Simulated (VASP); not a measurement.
# WC (Fm-3m) in VASP: single point with HSE06

Aim: the single point of WC with HSE06.

Program: VASP 6.6.1. These are calculated values, not measurements. Logs are shortened: lines on timing, memory, paths and dates and some standing lists are left out, and cuts for length are marked.

**1. The crystal as given**

It takes space group Fm-3m (No. 225, cubic). The conventional cell has a = 4.461 Å, b = 4.461 Å, c = 4.461 Å, α = 90.00°, β = 90.00°, γ = 90.00°. W (site symmetry m-3m) has 6 C at 2.23 Å as nearest neighbours. Around C (site symmetry m-3m) lie 6 W at 2.23 Å.

The cell was built by a generator and needn't be a form met in nature.

**2. Single point, HSE06, collinear spin, typed start**

POSCAR

```
WC
1.0
    0.0000000000      2.2307069200      2.2307069200
    2.2307069200      0.0000000000      2.2307069200
    2.2307069200      2.2307069200      0.0000000000
W C
1 1
Direct
    0.0000000000      0.0000000000      0.0000000000
    0.5000000000      0.5000000000      0.5000000000
```

INCAR.step1

```
SYSTEM = WC
PREC = Accurate ; ENCUT = 520
EDIFF = 1E-5 ; ISMEAR = -1
SIGMA = 0.1 ; LREAL = .False.
LASPH = .True. ; NELM = 150
ALGO = Normal ; ISIF = 2
LWAVE = .True. ; ISPIN = 2
MAGMOM = 1 0 ; LORBIT = 11
LMAXMIX = 4 ; NBANDS = 20
GGA = PE
```

INCAR.step2

```
SYSTEM = WC
PREC = Accurate ; ENCUT = 520
EDIFF = 1E-6 ; ISMEAR = -1
SIGMA = 0.1 ; LREAL = .False.
LASPH = .True. ; NELM = 150
ALGO = Normal ; ISIF = 2
LWAVE = .False. ; LCHARG = .True.
ISPIN = 2 ; MAGMOM = 1 0
LORBIT = 11 ; LMAXMIX = 4
GGA = PE ; LHFCALC = .True.
HFSCREEN = 0.2079 ; PRECFOCK = Normal
LELF = .True. ; LVHAR = .True.
NBANDS = 20 ; ISTART = 1
```

KPOINTS

```
Automatic mesh
0
Gamma
  4 4 4
  0 0 0
```

Potentials or basis: VASP PAW PBE potentials, release 64 (W_sv, C).

Started as:

```sh
$ cat potpaw_PBE.64/W_sv/POTCAR potpaw_PBE.64/C/POTCAR > POTCAR
$ cp INCAR.step1 INCAR
$ mpirun -np 1 vasp_std > vasp.out
$ cp INCAR.step2 INCAR
$ mpirun -np 1 vasp_std > vasp.out
```

OUTCAR:

```text
SYSTEM = WC
   PREC = Accurate
   ENCUT = 520
   EDIFF = 1E-6
   ISMEAR = -1
   LREAL = .False.
   LASPH = .True.
   NELM = 150
   ISIF = 2
   ISPIN = 2
   LORBIT = 11
   GGA = PE
   LHFCALC = .True.
   HFSCREEN = 0.2079
   PRECFOCK = Normal
   ISTART = 1

 ion  position               nearest neighbor table
   1  0.000  0.000  0.000-   2 2.23   2 2.23   2 2.23   2 2.23   2 2.23   2 2.23
   2  0.500  0.500  0.500-   1 2.23   1 2.23   1 2.23   1 2.23   1 2.23   1 2.23

  LATTYP: Found a face centered cubic cell.
 ALAT       =     4.4614138400

  Lattice vectors:

 A1 = (   0.0000000000,   2.2307069200,   2.2307069200)
 A2 = (   2.2307069200,   0.0000000000,   2.2307069200)
 A3 = (   2.2307069200,   2.2307069200,   0.0000000000)

Analysis of symmetry for initial positions (statically):
=====================================================================
 Subroutine PRICEL returns:
 Original cell was already a primitive cell.

 Routine SETGRP: Setting up the symmetry group for a
 face centered cubic supercell.

 Subroutine GETGRP returns: Found 48 space group operations
 (whereof 48 operations were pure point group operations)
 out of a pool of 48 trial point group operations.

The static configuration has the point symmetry O_h .

Analysis of symmetry for dynamics (positions and initial velocities):
=====================================================================
 Subroutine PRICEL returns:
 Original cell was already a primitive cell.

 Routine SETGRP: Setting up the symmetry group for a
 face centered cubic supercell.

 Subroutine GETGRP returns: Found 48 space group operations
 (whereof 48 operations were pure point group operations)
 out of a pool of 48 trial point group operations.

The dynamic configuration has the point symmetry O_h .

Analysis of structural, dynamic, and magnetic symmetry:
=====================================================================
 Subroutine PRICEL returns:
 Original cell was already a primitive cell.

 Routine SETGRP: Setting up the symmetry group for a
 face centered cubic supercell.

 Subroutine GETGRP returns: Found 48 space group operations
 (whereof 48 operations were pure point group operations)
 out of a pool of 48 trial point group operations.

The overall configuration has the point symmetry O_h .

 Subroutine INISYM returns: Found 48 space group operations
 (whereof 48 operations are pure point group operations),
 and found     1 'primitive' translations

----------------------------------------------------------------------------------------

                                     Primitive cell

  volume of cell :      22.2002

  direct lattice vectors                    reciprocal lattice vectors
     0.000000000  2.230706920  2.230706920    -0.224144192  0.224144192  0.224144192
     2.230706920  0.000000000  2.230706920     0.224144192 -0.224144192  0.224144192
     2.230706920  2.230706920  0.000000000     0.224144192  0.224144192 -0.224144192

  length of vectors
     3.154695980  3.154695980  3.154695980     0.388229129  0.388229129  0.388229129

  position of ions in fractional coordinates (direct lattice)
     0.000000000  0.000000000  0.000000000
     0.500000000  0.500000000  0.500000000

  ion indices of the primitive-cell ions
   primitive index   ion index
                 1           1
                 2           2

----------------------------------------------------------------------------------------

 KPOINTS: Automatic mesh

Automatic generation of k-mesh.
 Grid dimensions read from file:
 generate k-points for:    4    4    4

 Generating k-lattice:

  Cartesian coordinates                     Fractional coordinates (reciprocal lattice)
    -0.056036048  0.056036048  0.056036048     0.250000000  0.000000000  0.000000000
     0.056036048 -0.056036048  0.056036048     0.000000000  0.250000000  0.000000000
     0.056036048  0.056036048 -0.056036048     0.000000000  0.000000000  0.250000000

  Length of vectors
     0.097057282  0.097057282  0.097057282

  Shift w.r.t. Gamma in fractional coordinates (k-lattice)
     0.000000000  0.000000000  0.000000000

 Subroutine IBZKPT returns following result:
 ===========================================

 Found      8 irreducible k-points:

 Following reciprocal coordinates:
            Coordinates               Weight
  0.000000  0.000000  0.000000      1.000000
  0.250000  0.000000  0.000000      8.000000
  0.500000  0.000000  0.000000      4.000000
  0.250000  0.250000  0.000000      6.000000
  0.500000  0.250000  0.000000     24.000000
 -0.250000  0.250000  0.000000     12.000000
  0.500000  0.500000  0.000000      3.000000
 -0.250000  0.500000  0.250000      6.000000
   k-points           NKPTS =      8   k-points in BZ     NKDIM =     64   number of bands    NBANDS=     20
   number of dos      NEDOS =    301   number of ions     NIONS =      2
   total plane-waves  NPLWV =  13824
   dimension x,y,z NGX =    24 NGY =   24 NGZ =   24
   dimension x,y,z NGXF=    48 NGYF=   48 NGZF=   48
   ions per type =               1   1
   NGX,Y,Z   is equivalent  to a cutoff of  12.65, 12.65, 12.65 a.u.
   NGXF,Y,Z  is equivalent  to a cutoff of  25.30, 25.30, 25.30 a.u.
 SYSTEM =  WC
   PREC   = accura    normal or accurate (medium, high low for compatibility)
   ISTART =      1    job   : 0-new  1-cont  2-samecut
   ICHARG =      0    charge: 1-file 2-atom 10-const
   ISPIN  =      2    spin polarized calculation?
   LNONCOLLINEAR =      F non collinear calculations
   LSORBIT =      F    spin-orbit coupling
   LASPH  =      T    aspherical Exc in radial PAW
   ENCUT  =  520.0 eV  38.22 Ry    6.18 a.u.   5.87  5.87  5.87*2*pi/ulx,y,z
   NELM   =    150;   NELMIN=  2; NELMDL=  0     # of ELM steps
   EDIFF  = 0.1E-05   stopping-criterion for ELM
   LREAL  =      F    real-space projection
   EDIFFG = 0.1E-04   stopping-criterion for IOM
   NSW    =      0    number of steps for IOM
   IBRION =     -1    ionic relax: 0-MD 1-quasi-New 2-CG
   NFREE  =      0    steps in history (QN), initial steepest desc. (CG)
   ISIF   =      2    stress and relaxation
   ISYM   =      3    0-nonsym 1-usesym 2-fastsym
   POTIM  = 0.5000    time-step for ionic-motion
   TEBEG  =    0.0;   TEEND  =   0.0 temperature during run
   PSTRESS=    0.0 pullay stress
   NELECT =      18.0000    total number of electrons
   NUPDOWN=      -1.0000    fix difference up-down
   EMIN   =  10.00;   EMAX   =-10.00  energy-range for DOS
   EFERMI =   0.00;   METHOD = LEGACY
   ISMEAR =    -1;   SIGMA  =   0.10  broadening in eV -4-tet -1-fermi 0-gaus
   EFERMI_NEDOS =   21; number of points for ismear=-14 and -15
   IALGO  =     38    algorithm
   IMIX   =      1    mixing-type and parameters
     AMIX     =   0.40;   BMIX     =  1.00
     AMIX_MAG =   1.60;   BMIX_MAG =  1.00
  volume/ion in A,a.u.               =      11.10        74.91
  Fermi-wavevector in a.u.,A,eV,Ry     =   1.526557  2.884775 31.706713  2.330378
  Thomas-Fermi vector in A             =   2.634574
   LORBIT       =     11    0 simple, 1 ext, 2 COOP (PROOUT), +10 PAW based schemes
   GGA     = PE    functional components
   LHFCALC =     T    Hartree Fock is set to
   PRECFOCK=normal    Normal, Fast or Accurate (Low or Medium for compatibility)
   ENCUT4O =  -1.0   cutoff for four orbital integrals eV
   NKREDX  =     1    reduce k-point grid by
   NKREDY  =     1    reduce k-point grid by
   NKREDZ  =     1    reduce k-point grid by
   AEXX    =    0.2500 exact exchange contribution
   HFSCREEN=    0.2079 screening length (either q_TF or 0.3 A-1)
   HFSCREENC=   0.2079 screening length for correlation (either q_TF or 0.3 A-1)
   ENCUTFOCK=  -1.0 apply spherical cutoff to Coloumb kernel
   IVDW    =     0    specifies the selected vdW correction
   LEPSILON=     F    determine dielectric tensor
   LRPA    =     F    only Hartree local field effects (RPA)
 spin polarized calculation
  energy-cutoff  :      520.00
  volume of cell :       22.20
 maximum number of plane-waves:       610
  NGX = 18; NGY = 18; NGZ = 18

 number of electron      18.0000002 magnetization      -0.0000014

 Free energy of the ion-electron system (eV)
  ---------------------------------------------------
  ext. energy  EPLUGINS =         0.00000000
  ---------------------------------------------------
  free energy    TOTEN  =       -24.88066463 eV

  energy without entropy =      -24.85973937  energy(sigma->0) =      -24.87020200

 E-fermi :  11.2737     XC(G=0): -10.9476

 val. band max:       11.1227170673   @ k =  -0.2500   0.2500   0.0000
 cond. band min:      11.6549570217   @ k =   0.2500   0.2500   0.0000
 fundamental gap:      0.5322399544
 Fermi energy:        11.2736864458

 spin component 1

 k-point     1 :       0.0000    0.0000    0.0000
  band No.  band energies     occupation
      1     -68.1527      1.00000
      2     -30.6378      1.00000
      3     -30.6378      1.00000
      4     -30.6378      1.00000
      5      -5.7406      1.00000
      6       8.5788      1.00000
[... 12 lines left out ...]
     19      37.7363      0.00000
     20      37.7363      0.00000

 k-point     2 :       0.2500    0.0000    0.0000
  band No.  band energies     occupation
      1     -68.1350      1.00000
      2     -30.9388      1.00000
      3     -30.6714      1.00000
      4     -30.6714      1.00000
      5      -4.0879      1.00000
      6       4.7442      1.00000
[... 12 lines left out ...]
     19      37.2689      0.00000
     20      37.2689      0.00000
[... 96 lines left out ...]
      2     -31.1699      1.00000
      3     -30.8571      1.00000
      4     -30.8570      1.00000
      5      -3.3985      1.00000
      6       5.2130      1.00000
[... 12 lines left out ...]
     19      33.0693      0.00000
     20      37.0360      0.00000

 k-point     8 :      -0.2500    0.5000    0.2500
  band No.  band energies     occupation
      1     -68.1051      1.00000
      2     -31.0146      1.00000
      3     -31.0146      1.00000
      4     -30.8536      1.00000
      5      -2.4958      1.00000
      6       4.7085      1.00000
[... 12 lines left out ...]
     19      32.2322      0.00000
     20      35.8629      0.00000
 Fermi energy:        11.2736864458

 spin component 2

 k-point     1 :       0.0000    0.0000    0.0000
  band No.  band energies     occupation
      1     -68.1527      1.00000
      2     -30.6378      1.00000
      3     -30.6378      1.00000
      4     -30.6378      1.00000
      5      -5.7406      1.00000
      6       8.5788      1.00000
[... 12 lines left out ...]
     19      37.7363      0.00000
     20      37.7363      0.00000

 k-point     2 :       0.2500    0.0000    0.0000
  band No.  band energies     occupation
      1     -68.1350      1.00000
      2     -30.9388      1.00000
      3     -30.6714      1.00000
      4     -30.6714      1.00000
      5      -4.0879      1.00000
      6       4.7442      1.00000
[... 12 lines left out ...]
     19      37.2689      0.00000
     20      37.2689      0.00000
[... 97 lines left out ...]
      3     -30.8571      1.00000
      4     -30.8571      1.00000
      5      -3.3985      1.00000
      6       5.2130      1.00000
[... 12 lines left out ...]
     19      33.0693      0.00000
     20      37.0360      0.00000

 k-point     8 :      -0.2500    0.5000    0.2500
  band No.  band energies     occupation
      1     -68.1051      1.00000
      2     -31.0146      1.00000
      3     -31.0146      1.00000
      4     -30.8536      1.00000
      5      -2.4958      1.00000
      6       4.7085      1.00000
[... 12 lines left out ...]
     19      32.2322      0.00000
     20      35.8629      0.00000

------------------------ aborting loop because EDIFF is reached ----------------------------------------

  FORCE on cell =-STRESS in cart. coord.  units (eV):
  Direction    XX          YY          ZZ          XY          YZ          ZX
  --------------------------------------------------------------------------------------
  -------------------------------------------------------------------------------------
  Total       -3.9530186     -3.9530186     -3.9530186      0.0000000     -0.0000000     -0.0000000
  in kB     -285.2869474   -285.2869474   -285.2869474      0.0000000     -0.0000000     -0.0000000
  external PRESSURE =    -285.2869474 kB  Pullay stress =       0.0000000 kB

 VOLUME and BASIS-vectors are now :
 -----------------------------------------------------------------------------
  energy-cutoff  :      520.00
  volume of cell :       22.20
      direct lattice vectors                 reciprocal lattice vectors
     0.000000000  2.230706920  2.230706920    -0.224144192  0.224144192  0.224144192
     2.230706920  0.000000000  2.230706920     0.224144192 -0.224144192  0.224144192
     2.230706920  2.230706920  0.000000000     0.224144192  0.224144192 -0.224144192

 POSITION                                       TOTAL-FORCE (eV/Angst)
 -----------------------------------------------------------------------------------
      0.00000      0.00000      0.00000        -0.000000      0.000000     -0.000000
      2.23071      2.23071      2.23071         0.000000     -0.000000      0.000000
 -----------------------------------------------------------------------------------
    total drift:                                0.000001      0.000001      0.000001

  FREE ENERGIE OF THE ION-ELECTRON SYSTEM (eV)
  ---------------------------------------------------
  free  energy   TOTEN  =       -24.8806646321 eV

  energy  without entropy=      -24.8597393669  energy(sigma->0) =      -24.87020200

 total charge

# of ion       s       p       d       tot
------------------------------------------
    1        2.283   6.330   3.293  11.906
    2        0.856   1.524   0.000   2.380
--------------------------------------------------
tot          3.139   7.854   3.293  14.286

 magnetization (x)

# of ion       s       p       d       tot
------------------------------------------
    1       -0.000  -0.000  -0.000  -0.000
    2        0.000   0.000   0.000   0.000
--------------------------------------------------
tot          0.000   0.000  -0.000  -0.000
```

Run time: 4.6 min. Hardware: 1 thread of Intel Xeon 6975P-C (Granite Rapids), shared host; peak memory 0.26 GiB.

Results:

```yaml
Free_energy: -24.8807 eV
Pressure: -28.5 GPa
Band_gap_on_the_k_mesh: none (metal or under the smearing width)
Net_moment: 0.00 μB per cell
Valence_electrons_inside_the_program's_atomic_spheres: W 11.91; C 2.38
```

Levels at points of the mesh, in eV from the Fermi level:
Spin up:
| k point | band 6 | band 7 | band 8 | band 9 | band 10 | band 11 | band 12 | band 13 |
| --- | --- | --- | --- | --- | --- | --- | --- | --- |
| (0.00, 0.00, 0.00) | -2.69 | -2.69 | -2.69 | -0.92 | -0.92 | -0.92 | -0.61 | -0.61 |
| (0.50, 0.00, 0.00) | -10.29 | -6.83 | -6.83 | 1.53 | 1.53 | 3.01 | 5.61 | 9.64 |
| (0.50, 0.50, 0.00) | -6.06 | -5.79 | -2.64 | -2.64 | 1.44 | 2.89 | 2.89 | 6.02 |
Spin down:
```tsv
k point	band 7	band 8	band 9	band 10	band 11	band 12
(0.00, 0.00, 0.00)	-2.69	-2.69	-0.92	-0.92	-0.92	-0.61
(0.50, 0.00, 0.00)	-6.83	-6.83	1.53	1.53	3.01	5.61
(0.50, 0.50, 0.00)	-5.79	-2.64	-2.64	1.44	2.89	2.89
```

Caveat: the k mesh is coarse (spacing up to 0.61 Å⁻¹), so the values aren't converged, least of all with exact exchange; the pressure on the cell as given is tens of GPa; the PAW data sets were made with another functional, which shifts forces and pressure a little. The run has no spin-orbit coupling, so splittings on W are missing.
